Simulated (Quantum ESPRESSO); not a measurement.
# LiH (Fm-3m): zone-centre phonons, part 3 of 4

Aim: the zone-centre modes of LiH (Fm-3m).

Quantum ESPRESSO 7.5; DFT LDA, scalar-relativistic, plane waves, PseudoDojo norm-conserving pseudopotentials.

So far. Step 6 (Modes with the sum rule): The rule moves no optical mode by more than 0.1 cm⁻¹. Step 7 (The LO-TO splitting (1 0 0)): The field moves one mode, from 647 to 1099 cm⁻¹; the others stay.

The database entry behind the starting cell differs from later determinations by our own check (the deuteride, about 0.2 % short), so it need not match the best structure at ambient conditions.

### 9. Linear response at Γ, volume × 0.94

It starts from a fresh copy of the ground state of step 8.

Contents of ph.in:

```
phonons
&inputph
   prefix = 'x'
   outdir = './tmp'
   fildyn = 's.dyn'
   tr2_ph = 1.0d-18
   epsil = .true.
/
0.000000000000 0.000000000000 0.000000000000
```

Command:

```console
$ OMP_NUM_THREADS=1 mpirun -n 4 ph.x -nk 4 -in ph.in > ph.out
```

The program printed:

```text
[banners, grids, parts of the stress and lines that vanish by symmetry left out]
[banner, memory and clock lines left out]
Program PHONON v.7.5

     ./tmp/x.save/

     IMPORTANT: XC functional enforced from input :
     Exchange-correlation= PW
                           (   1   4   0   0   0   0   0)
     Any further DFT definition will be discarded
     Please, verify this is what you really want

     G-vector sticks info

     Reading collected, re-writing distributed wavefunctions in ./tmp/

     Number and degeneracy of irreps per q-point
       N         xq(1)         xq(2)         xq(3)   N irreps
       1   0.000000000   0.000000000   0.000000000       2
        3   3

     Calculation of q =    0.0000000   0.0000000   0.0000000

     phonons

     bravais-lattice index     =            2
     lattice parameter (alat)  =       7.2367  a.u.
     unit-cell volume          =      94.7452 (a.u.)^3
     number of atoms/cell      =            2
     number of atomic types    =            2
     kinetic-energy cut-off    =      81.0000  Ry
     charge density cut-off    =     324.0000  Ry
     convergence threshold     =      1.0E-18
     beta                      =       0.7000
     number of iterations used =            4
     Exchange-correlation= PW
                           (   1   4   0   0   0   0   0)

     celldm(1)=    7.23668  celldm(2)=    0.00000  celldm(3)=    0.00000
     celldm(4)=    0.00000  celldm(5)=    0.00000  celldm(6)=    0.00000

     crystal axes: (cart. coord. in units of alat)
               a(1) = ( -0.5000  0.0000  0.5000 )
               a(2) = (  0.0000  0.5000  0.5000 )
               a(3) = ( -0.5000  0.5000  0.0000 )

     reciprocal axes: (cart. coord. in units 2 pi/alat)
               b(1) = ( -1.0000 -1.0000  1.0000 )
               b(2) = (  1.0000  1.0000  1.0000 )
               b(3) = ( -1.0000  1.0000 -1.0000 )

     Atoms inside the unit cell:

     Cartesian axes

     site n.  atom      mass           positions (alat units)
        1  Li      6.9400   tau(    1) = (    0.00000    0.00000    0.00000  )
        2  H       1.0080   tau(    2) = (   -0.50000    0.50000    0.50000  )

     Computing dynamical matrix for
                    q = (   0.0000000   0.0000000   0.0000000 )

     49 Sym.Ops. (with q -> -q+G )

     G cutoff =  429.7972  (   9377 G-vectors)     FFT grid: ( 30, 30, 30)
     number of k points=    72
                       cart. coord. in units 2pi/alat
        k(    1) = (   0.0000000   0.0000000   0.0000000), wk =   0.0011574
        k(    2) = (  -0.0833333   0.0833333  -0.0833333), wk =   0.0092593
        k(    3) = (  -0.1666667   0.1666667  -0.1666667), wk =   0.0092593
        [... further k-points left out ...]

     PseudoPot. # 1 for Li read from file:
     ./pseudo/Li.upf
     Pseudo is Norm-conserving, Zval =  3.0
     Using radial grid of 1944 points,  4 beta functions with:
                l(1) =   0
                l(2) =   0
                l(3) =   1
                l(4) =   1

     PseudoPot. # 2 for H  read from file:
     ./pseudo/H.upf
     Pseudo is Norm-conserving, Zval =  1.0
     Using radial grid of 1180 points,  3 beta functions with:
                l(1) =   0
                l(2) =   0
                l(3) =   1

     Mode symmetry, O_h (m-3m)  point group:

     Electric field:
     Dielectric constant
     Born effective charges as d Force / d E

     Atomic displacements:
     There are    2 irreducible representations

     Representation     1      3 modes -  To be done

     Representation     2      3 modes -  To be done

     Alpha used in Ewald sum =   2.8000

     Electric Fields Calculation

      iter #   1   av.it.:   4.4
      thresh= 1.000E-02 alpha_mix =  0.700 |ddv_scf|^2 =  1.249E-08

      iter #   2   av.it.:   7.5
      thresh= 1.117E-05 alpha_mix =  0.700 |ddv_scf|^2 =  5.971E-10

      iter #   3   av.it.:   7.6
      thresh= 2.444E-06 alpha_mix =  0.700 |ddv_scf|^2 =  4.115E-12

      iter #   4   av.it.:   7.6
      thresh= 2.029E-07 alpha_mix =  0.700 |ddv_scf|^2 =  9.132E-15

      iter #   5   av.it.:   7.9
      thresh= 9.556E-09 alpha_mix =  0.700 |ddv_scf|^2 =  1.179E-17

      iter #   6   av.it.:   7.9
      thresh= 3.433E-10 alpha_mix =  0.700 |ddv_scf|^2 =  1.596E-19

     End of electric fields calculation

          Dielectric constant in cartesian axis

          (       5.191388547       0.000000000       0.000000000 )
          (       0.000000000       5.191388547       0.000000000 )
          (      -0.000000000      -0.000000000       5.191388547 )

          Effective charges (d Force / dE) in cartesian axis without acoustic sum rule applied (asr)

           atom    1  Li    Mean Z*:        1.02355
      Ex  (        1.02355        0.00000        0.00000 )
      Ey  (        0.00000        1.02355        0.00000 )
      Ez  (        0.00000        0.00000        1.02355 )
           atom    2  H     Mean Z*:       -1.02479
      Ex  (       -1.02479        0.00000        0.00000 )
      Ey  (        0.00000       -1.02479       -0.00000 )
      Ez  (        0.00000       -0.00000       -1.02479 )

          Effective charges Sum: Mean:       -0.00123
             -0.00123        0.00000        0.00000
              0.00000       -0.00123       -0.00000
              0.00000       -0.00000       -0.00123

          Effective charges (d Force / dE) in cartesian axis with asr applied:
           atom    1  Li    Mean Z*:        1.02417
      E*x (        1.02417       -0.00000       -0.00000 )
      E*y (       -0.00000        1.02417        0.00000 )
      E*z (       -0.00000        0.00000        1.02417 )
           atom    2  H     Mean Z*:       -1.02417
      E*x (       -1.02417        0.00000        0.00000 )
      E*y (        0.00000       -1.02417       -0.00000 )
      E*z (        0.00000       -0.00000       -1.02417 )

     Representation #   1 modes #   1   2   3

     Self-consistent Calculation

      iter #   1   av.it.:   4.1
      thresh= 1.000E-02 alpha_mix =  0.700 |ddv_scf|^2 =  7.926E-09

      iter #   2   av.it.:   7.9
      thresh= 8.903E-06 alpha_mix =  0.700 |ddv_scf|^2 =  3.287E-10

      iter #   3   av.it.:   8.0
      thresh= 1.813E-06 alpha_mix =  0.700 |ddv_scf|^2 =  6.580E-13

      iter #   4   av.it.:   8.2
      thresh= 8.112E-08 alpha_mix =  0.700 |ddv_scf|^2 =  3.576E-15

      iter #   5   av.it.:   7.9
      thresh= 5.980E-09 alpha_mix =  0.700 |ddv_scf|^2 =  2.058E-17

      iter #   6   av.it.:   8.1
      thresh= 4.537E-10 alpha_mix =  0.700 |ddv_scf|^2 =  1.976E-19

     End of self-consistent calculation

     Convergence has been achieved

     Representation #   2 modes #   4   5   6

     Self-consistent Calculation

      iter #   1   av.it.:   5.4
      thresh= 1.000E-02 alpha_mix =  0.700 |ddv_scf|^2 =  3.320E-07

      iter #   2   av.it.:   8.2
      thresh= 5.762E-05 alpha_mix =  0.700 |ddv_scf|^2 =  1.266E-08

      iter #   3   av.it.:   8.3
      thresh= 1.125E-05 alpha_mix =  0.700 |ddv_scf|^2 =  1.737E-11

      iter #   4   av.it.:   7.9
      thresh= 4.168E-07 alpha_mix =  0.700 |ddv_scf|^2 =  7.956E-14

      iter #   5   av.it.:   8.1
      thresh= 2.821E-08 alpha_mix =  0.700 |ddv_scf|^2 =  9.892E-16

      iter #   6   av.it.:   8.2
      thresh= 3.145E-09 alpha_mix =  0.700 |ddv_scf|^2 =  2.155E-18

      iter #   7   av.it.:   7.5
      thresh= 1.468E-10 alpha_mix =  0.700 |ddv_scf|^2 =  3.145E-22

     End of self-consistent calculation

     Convergence has been achieved

     Number of q in the star =    1
     List of q in the star:
          1   0.000000000   0.000000000   0.000000000

          Dielectric constant in cartesian axis

          (       5.191388547       0.000000000       0.000000000 )
          (       0.000000000       5.191388547       0.000000000 )
          (      -0.000000000      -0.000000000       5.191388547 )

          Effective charges (d Force / dE) in cartesian axis without acoustic sum rule applied (asr)

           atom    1  Li    Mean Z*:        1.02355
      Ex  (        1.02355        0.00000        0.00000 )
      Ey  (        0.00000        1.02355        0.00000 )
      Ez  (        0.00000        0.00000        1.02355 )
           atom    2  H     Mean Z*:       -1.02479
      Ex  (       -1.02479        0.00000        0.00000 )
      Ey  (        0.00000       -1.02479       -0.00000 )
      Ez  (        0.00000       -0.00000       -1.02479 )

          Effective charges Sum: Mean:       -0.00123
             -0.00123        0.00000        0.00000
              0.00000       -0.00123       -0.00000
              0.00000       -0.00000       -0.00123

          Effective charges (d Force / dE) in cartesian axis with asr applied:
           atom    1  Li    Mean Z*:        1.02417
      E*x (        1.02417       -0.00000       -0.00000 )
      E*y (       -0.00000        1.02417        0.00000 )
      E*z (       -0.00000        0.00000        1.02417 )
           atom    2  H     Mean Z*:       -1.02417
      E*x (       -1.02417        0.00000        0.00000 )
      E*y (        0.00000       -1.02417       -0.00000 )
      E*z (        0.00000       -0.00000       -1.02417 )

     Diagonalizing the dynamical matrix

     q = (    0.000000000   0.000000000   0.000000000 )

 **************************************************************************
     freq (    1) =       0.031505 [THz] =       1.050898 [cm-1]
     freq (    2) =       0.031505 [THz] =       1.050898 [cm-1]
     freq (    3) =       0.031505 [THz] =       1.050898 [cm-1]
     freq (    4) =      21.230526 [THz] =     708.174135 [cm-1]
     freq (    5) =      21.230526 [THz] =     708.174135 [cm-1]
     freq (    6) =      21.230526 [THz] =     708.174135 [cm-1]
 **************************************************************************

     Mode symmetry, O_h (m-3m)  point group:

     freq (   1-   3) =          1.1  [cm-1]   --> T_1u G_15  G_4- I
     freq (   4-   6) =        708.2  [cm-1]   --> T_1u G_15  G_4- I
```

Elapsed: 12 s, on 4 MPI ranks of Arm Neoverse V2, shared host; 47 s of CPU time.

Numbers from this step:

* miss of the charge sum rule: 0.001240 e
* largest acoustic frequency at the zone centre before the sum rule: 1.05 cm⁻¹
* highest optical zone-centre mode (no LO-TO term): 708.2 cm⁻¹
* lowest optical zone-centre mode: 708.2 cm⁻¹
* mean high-frequency dielectric constant: 5.191
* largest Born charge in size (third of the trace): 1.025 e

Born charge (rows field, columns displacement), before the sum rule (e), principal values of the symmetric part by kind of site:

| atom | atoms with these values | low | middle | high | mean |
| --- | --- | --- | --- | --- | --- |
| Li1 | 1 | 1.02 | 1.02 | 1.02 | 1.02 |
| H2 | 1 | -1.02 | -1.02 | -1.02 | -1.02 |

In full for Li1:

```
1.02 0.00 0.00
0.00 1.02 0.00
0.00 0.00 1.02
```

High-frequency dielectric tensor:

```
5.19 0.00 0.00
0.00 5.19 0.00
0.00 0.00 5.19
```

The highest optical mode without the LO-TO term lies at 708.2 cm⁻¹.

### 10. Ground state, volume × 0.97

Contents of scf.in:

```
&control
   calculation = 'scf'
   prefix = 'x'
   outdir = './tmp'
   pseudo_dir = './pseudo'
   tprnfor = .true.
   tstress = .true.
/
&system
   ibrav = 2
   celldm(1) = 7.31285721
   nat = 2
   ntyp = 2
   ecutwfc = 81.0
   occupations = 'fixed'
   nbnd = 4
/
&electrons
   conv_thr = 1.0d-12
   mixing_beta = 0.7
   electron_maxstep = 100
/
ATOMIC_SPECIES
 Li      6.9400  Li.upf
 H       1.0080  H.upf
ATOMIC_POSITIONS crystal
 Li     0.000000000   0.000000000   0.000000000
 H      0.500000000   0.500000000   0.500000000
K_POINTS automatic
 12 12 12 0 0 0
```

Command:

```console
$ OMP_NUM_THREADS=1 mpirun -n 4 pw.x -nk 4 -in scf.in > scf.out
```

The program printed:

```text
[banners, grids, parts of the stress and lines that vanish by symmetry left out]
[banner, memory and clock lines left out]
Program PWSCF v.7.5

[...]
kinetic-energy cutoff     =      81.0000  Ry
     charge density cutoff     =     324.0000  Ry
     scf convergence threshold =      1.0E-12
[...]
Exchange-correlation= SLA  PW   NOGX NOGC
                           (   1   4   0   0   0   0   0)
[...]
48 Sym. Ops., with inversion, found
[...]
number of k points=    72
[...]
End of self-consistent calculation
[...]
highest occupied, lowest unoccupied level (ev):     1.2171    3.7284
!    total energy              =     -15.44995625 Ry
[...]
convergence has been achieved in   8 iterations
[...]
atom    1 type  1   force =     0.00000000    0.00000000   -0.00000000
     atom    2 type  2   force =    -0.00000000   -0.00000000    0.00000000
     Total force =     0.000000     Total SCF correction =     0.000000
[...]
total   stress  (Ry/bohr**3)                   (kbar)     P=       12.99
[...]
XML data file, charge density, pseudopotentials, collected wavefunctions
```

Elapsed: 1.6 s, on 4 MPI ranks; 6.3 s of CPU time.

Read from the output:

```
volume per atom   : 7.244 Å³
pressure          : 1.299 GPa
gap on the k-mesh : 2.511 eV
```

### 11. Linear response at Γ, volume × 0.97

It starts from a fresh copy of the ground state of step 10.

ph.in is that of step 9.

Command:

```console
$ OMP_NUM_THREADS=1 mpirun -n 4 ph.x -nk 4 -in ph.in > ph.out
```

The program printed:

```text
[banners, grids, parts of the stress and lines that vanish by symmetry left out]
[banner, memory and clock lines left out]
Program PHONON v.7.5

[...]
Exchange-correlation= PW
                           (   1   4   0   0   0   0   0)
[...]
kinetic-energy cut-off    =      81.0000  Ry
     charge density cut-off    =     324.0000  Ry
     convergence threshold     =      1.0E-18
[...]
Exchange-correlation= PW
                           (   1   4   0   0   0   0   0)
[...]
q = (   0.0000000   0.0000000   0.0000000 )
     49 Sym.Ops. (with q -> -q+G )
     G cutoff =  438.8938  (   9577 G-vectors)     FFT grid: ( 30, 30, 30)
     number of k points=    72
[...]
Mode symmetry, O_h (m-3m)  point group:
[...]
Dielectric constant
[...]
End of electric fields calculation
          Dielectric constant in cartesian axis
          (       5.096028660      -0.000000000      -0.000000000 )
[...]
Ey  (       -0.00000        1.02493        0.00000 )
      Ez  (       -0.00000       -0.00000        1.02493 )
           atom    2  H     Mean Z*:       -1.02596
      Ex  (       -1.02596        0.00000        0.00000 )
      Ey  (        0.00000       -1.02596       -0.00000 )
      Ez  (        0.00000       -0.00000       -1.02596 )
          Effective charges Sum: Mean:       -0.00102
[...]
Effective charges (d Force / dE) in cartesian axis with asr applied:
           atom    1  Li    Mean Z*:        1.02544
[...]
atom    2  H     Mean Z*:       -1.02544
[...]
q = (    0.000000000   0.000000000   0.000000000 )
[...]
freq (    1) =       0.026859 [THz] =       0.895904 [cm-1]
     freq (    2) =       0.026859 [THz] =       0.895904 [cm-1]
     freq (    3) =       0.026859 [THz] =       0.895904 [cm-1]
     freq (    4) =      20.302192 [THz] =     677.208225 [cm-1]
     freq (    5) =      20.302192 [THz] =     677.208225 [cm-1]
     freq (    6) =      20.302192 [THz] =     677.208225 [cm-1]
[...]
Mode symmetry, O_h (m-3m)  point group:
     freq (   1-   3) =          0.9  [cm-1]   --> T_1u G_15  G_4- I
     freq (   4-   6) =        677.2  [cm-1]   --> T_1u G_15  G_4- I
```

It took 12 s on 4 MPI ranks; 47 s of CPU time.

This step gave:

- miss of the charge sum rule: 0.001030 e
- largest acoustic frequency at the zone centre before the sum rule: 0.9 cm⁻¹
- highest optical zone-centre mode (no LO-TO term): 677.2 cm⁻¹
- lowest optical zone-centre mode: 677.2 cm⁻¹
- mean high-frequency dielectric constant: 5.096
- largest Born charge in size (third of the trace): 1.026 e

Born charge (rows field, columns displacement), before the sum rule (e), principal values of the symmetric part by kind of site:

| atom | atoms with these values | low | middle | high | mean |
| --- | --- | --- | --- | --- | --- |
| Li1 | 1 | 1.02 | 1.02 | 1.02 | 1.02 |
| H2 | 1 | -1.03 | -1.03 | -1.03 | -1.03 |

In full for H2:

```
-1.03  0.00  0.00
 0.00 -1.03  0.00
 0.00  0.00 -1.03
```

The highest optical mode without the LO-TO term lies at 677.2 cm⁻¹, -31.0 from the run before.

### 12. Self-consistent run for the response, volume × 1.03

Changes to scf.in since step 10:

```diff
@@ -10,3 +10,3 @@
    ibrav = 2
-   celldm(1) = 7.31285721
+   celldm(1) = 7.46063151
    nat = 2
```

Command:

```console
$ OMP_NUM_THREADS=1 mpirun -n 4 pw.x -nk 4 -in scf.in > scf.out
```

The program printed:

```text
[banners, grids, parts of the stress and lines that vanish by symmetry left out]
[banner, memory and clock lines left out]
Program PWSCF v.7.5

[...]
kinetic-energy cutoff     =      81.0000  Ry
     charge density cutoff     =     324.0000  Ry
     scf convergence threshold =      1.0E-12
[...]
Exchange-correlation= SLA  PW   NOGX NOGC
                           (   1   4   0   0   0   0   0)
[...]
48 Sym. Ops., with inversion, found
[...]
number of k points=    72
[...]
End of self-consistent calculation
[...]
highest occupied, lowest unoccupied level (ev):     0.8746    3.4491
!    total energy              =     -15.44996763 Ry
[...]
convergence has been achieved in   8 iterations
[...]
atom    1 type  1   force =     0.00000000    0.00000000    0.00000000
     atom    2 type  2   force =     0.00000000    0.00000000    0.00000000
     Total force =     0.000000     Total SCF correction =     0.000000
[...]
total   stress  (Ry/bohr**3)                   (kbar)     P=      -11.45
[...]
XML data file, charge density, pseudopotentials, collected wavefunctions
```

Run time: 1.5 s. Hardware: 4 MPI ranks; 5.6 s of CPU time.

Read from the output:

| Item | Value |
| --- | --- |
| volume per atom | 7.692 Å³ |
| pressure | -1.145 GPa |
| gap on the k-mesh | 2.575 eV |

### 13. Linear response at Γ, volume × 1.03

It starts from a fresh copy of the ground state of step 12.

ph.in is that of step 11.

Command:

```console
$ OMP_NUM_THREADS=1 mpirun -n 4 ph.x -nk 4 -in ph.in > ph.out
```

The program printed:

```text
[banners, grids, parts of the stress and lines that vanish by symmetry left out]
[banner, memory and clock lines left out]
Program PHONON v.7.5

[...]
Exchange-correlation= PW
                           (   1   4   0   0   0   0   0)
[...]
kinetic-energy cut-off    =      81.0000  Ry
     charge density cut-off    =     324.0000  Ry
     convergence threshold     =      1.0E-18
[...]
Exchange-correlation= PW
                           (   1   4   0   0   0   0   0)
[...]
q = (   0.0000000   0.0000000   0.0000000 )
     49 Sym.Ops. (with q -> -q+G )
     G cutoff =  456.8109  (  10177 G-vectors)     FFT grid: ( 32, 32, 32)
     number of k points=    72
[...]
Mode symmetry, O_h (m-3m)  point group:
[...]
Dielectric constant
[...]
End of electric fields calculation
          Dielectric constant in cartesian axis
          (       4.930968920      -0.000000000       0.000000000 )
[...]
Ey  (       -0.00000        1.02855        0.00000 )
      Ez  (       -0.00000        0.00000        1.02855 )
           atom    2  H     Mean Z*:       -1.02926
      Ex  (       -1.02926       -0.00000       -0.00000 )
      Ey  (       -0.00000       -1.02926        0.00000 )
      Ez  (       -0.00000        0.00000       -1.02926 )
          Effective charges Sum: Mean:       -0.00071
[...]
Effective charges (d Force / dE) in cartesian axis with asr applied:
           atom    1  Li    Mean Z*:        1.02890
[...]
atom    2  H     Mean Z*:       -1.02890
[...]
q = (    0.000000000   0.000000000   0.000000000 )
[...]
freq (    1) =       0.036096 [THz] =       1.204026 [cm-1]
     freq (    2) =       0.036096 [THz] =       1.204026 [cm-1]
     freq (    3) =       0.036096 [THz] =       1.204026 [cm-1]
     freq (    4) =      18.537537 [THz] =     618.345680 [cm-1]
     freq (    5) =      18.537537 [THz] =     618.345680 [cm-1]
     freq (    6) =      18.537537 [THz] =     618.345680 [cm-1]
[...]
Mode symmetry, O_h (m-3m)  point group:
     freq (   1-   3) =          1.2  [cm-1]   --> T_1u G_15  G_4- I
     freq (   4-   6) =        618.3  [cm-1]   --> T_1u G_15  G_4- I
```

Run time: 9.6 s. Hardware: 4 MPI ranks.

This step gave:

* miss of the charge sum rule: 7.10e-4 e
* largest acoustic frequency at the zone centre before the sum rule: 1.2 cm⁻¹
* highest optical zone-centre mode (no LO-TO term): 618.4 cm⁻¹
* lowest optical zone-centre mode: 618.4 cm⁻¹
* mean high-frequency dielectric constant: 4.931
* largest Born charge in size (third of the trace): 1.029 e

Born charge (rows field, columns displacement), before the sum rule (e), principal values of the symmetric part by kind of site:

| atom | atoms with these values | low | middle | high | mean |
| --- | --- | --- | --- | --- | --- |
| Li1 | 1 | 1.03 | 1.03 | 1.03 | 1.03 |
| H2 | 1 | -1.03 | -1.03 | -1.03 | -1.03 |

In full for Li1:

```
1.03 0.00 0.00
0.00 1.03 0.00
0.00 0.00 1.03
```

The highest optical mode without the LO-TO term lies at 618.4 cm⁻¹, -58.9 from the run before.

(Continued in part 4 of 4.)

[Host names and launcher messages were left out of these logs when they were recorded.]

[Logs are printed without paths, hosts, clocks, repeated set-up lines and the standing remarks that a program may print on its own settings, such as how far it seeks lower states.]

[Hosts, paths, dates, database ids (printed as entryN), source tags and the programs' standing remarks are cut or masked in the printed files.]
